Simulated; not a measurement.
GdSe in the zincblende structure

Method: PBE, scalar-relativistic; collinear spin; PAW, 420 eV, Γ-centred 10×10×10 mesh, 0.05 eV Gaussian smearing. The datasets are the program's generated set soft_2.

```cif
data_structure
_symmetry_space_group_name_H-M 'P 1'
_symmetry_Int_Tables_number 1
_cell_length_a 4.6430
_cell_length_b 4.6430
_cell_length_c 4.6430
_cell_angle_alpha 60.000
_cell_angle_beta 60.000
_cell_angle_gamma 60.000
_cell_volume 70.77
loop_
_atom_site_label
_atom_site_type_symbol
_atom_site_fract_x
_atom_site_fract_y
_atom_site_fract_z
_atom_site_occupancy
Gd1 Gd 0.00000 0.00000 0.00000 1
Se1 Se 0.25000 0.25000 0.25000 1
```

The start was a prototype's sites filled with these elements. The Crystallography Open Database lists the compound in space group Fm-3m (rock salt), so this is a trial structure.

The geometry is fixed. Moments are started on Gd in several ways. q is the propagation vector of an order in a doubled cell, in units of this cell's reciprocal vectors; doubled cells take an equivalent mesh or are counted from a ferromagnetic run in the same cell, unless said otherwise. Energies count from the first row, the state in which the cell was relaxed.

The starts:
- ferromagnetic
- no spin polarisation
- antiparallel, q = (0, 0, 1/2)
- antiparallel, q = (0, 1/2, 1/2)

Question: Which start ends lowest?

Answer: Lowest: antiparallel, q = (0, 0, 1/2).

```tsv
start	largest typed moment (μB)	ΔE (meV/atom)	gap on the mesh (eV)	P (GPa)	final spin moments (μB)
ferromagnetic	7.51	0.0	metal	0.0	Gd 6.83
no spin polarisation	0.00	3580.9	0.02	1.1	none
antiparallel, q = (0, 0, 1/2)	7.00	-10.6	0.06	-0.6	Gd 6.79, -6.79
antiparallel, q = (0, 1/2, 1/2)	7.00	-0.7	metal	-0.6	Gd 6.75, -6.75
```

The program marks the state without spin polarisation as possibly unstable.

The row without spin polarisation prices the pairing of the open shell's electrons, not a magnetic ordering energy.

Gaps under about 0.06 eV aren't resolved at this smearing.

Only orders that fit these small cells were tried, so the real crystal's order may be another.

Without a U the 4f levels of Gd lie too near the Fermi level, so their share of the states there, and what hangs on it, is overstated. No spin–orbit coupling, a notable omission for heavy elements. Site moments are of spin, integrated over atomic spheres.

Time and hardware: 5 of the runs behind this (PBE single point; inputs of 2 to 4 atoms) took 21 to 57 s of wall time each (median 32 s), on 2 threads of Arm Neoverse V1. Launch command: `dft run input.yaml --threads 2 --pin off --max-ram 2662MiB --backend cpu --events-out ev --progress --plain --runs-dir out`. The hosts were shared with other jobs. The program was a development build.
